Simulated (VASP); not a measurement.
# Ag: band structure

Ag, Fm-3m (no. 225), 1 atom in the cell. MS2; PAW potentials Ag (PBE set).

What the run is for: bands; Route: KPOINTS_OPT.

## Input

INCAR:
```
SYSTEM = Ag
ALGO = Normal ; EDIFF = 1E-6
ENCUT = 500 ; GGA_COMPAT = .FALSE.
ISMEAR = 1 ; LASPH = .TRUE.
LCHARG = .FALSE. ; LMAXMIX = 4
LMIXTAU = .TRUE. ; LREAL = .FALSE.
LWAVE = .FALSE. ; METAGGA = MS2
NBANDS = 16 ; NELM = 120
PREC = Accurate ; SIGMA = 0.05
```

KPOINTS:
```
Automatic mesh
0
Gamma
  26 26 26
  0 0 0
```

KPOINTS_OPT:
```
path GXWKGLUWLK,UX
12
line-mode
reciprocal
 0.0000000000  0.0000000000  0.0000000000  G
 0.5000000000  0.0000000000  0.5000000000  X

 0.5000000000  0.0000000000  0.5000000000  X
 0.5000000000  0.2500000000  0.7500000000  W

 0.5000000000  0.2500000000  0.7500000000  W
 0.3750000000  0.3750000000  0.7500000000  K

 0.3750000000  0.3750000000  0.7500000000  K
 0.0000000000  0.0000000000  0.0000000000  G

 0.0000000000  0.0000000000  0.0000000000  G
 0.5000000000  0.5000000000  0.5000000000  L

 0.5000000000  0.5000000000  0.5000000000  L
 0.6250000000  0.2500000000  0.6250000000  U

 0.6250000000  0.2500000000  0.6250000000  U
 0.5000000000  0.2500000000  0.7500000000  W

 0.5000000000  0.2500000000  0.7500000000  W
 0.5000000000  0.5000000000  0.5000000000  L

 0.5000000000  0.5000000000  0.5000000000  L
 0.3750000000  0.3750000000  0.7500000000  K

 0.6250000000  0.2500000000  0.6250000000  U
 0.5000000000  0.0000000000  0.5000000000  X
```

POSCAR:
```
Ag
1.0
    0.0000000000      2.0427500000      2.0427500000
    2.0427500000      0.0000000000      2.0427500000
    2.0427500000      2.0427500000      0.0000000000
Ag
1
Direct
    0.0000000000      0.0000000000      0.0000000000
```

Commands:
```
cat potpaw_PBE.64/Ag/POTCAR > POTCAR
mpirun -np 1 vasp_std > vasp.out
```

## Result

- Smallest gap over path and mesh (eV): 0.000
- Fermi level (eV): 8.307

VASP 6.6.1 took 508 s on 1 core (Intel Xeon Platinum 8259CL @ 2.50GHz (Skylake/Cascade Lake)), a shared host.
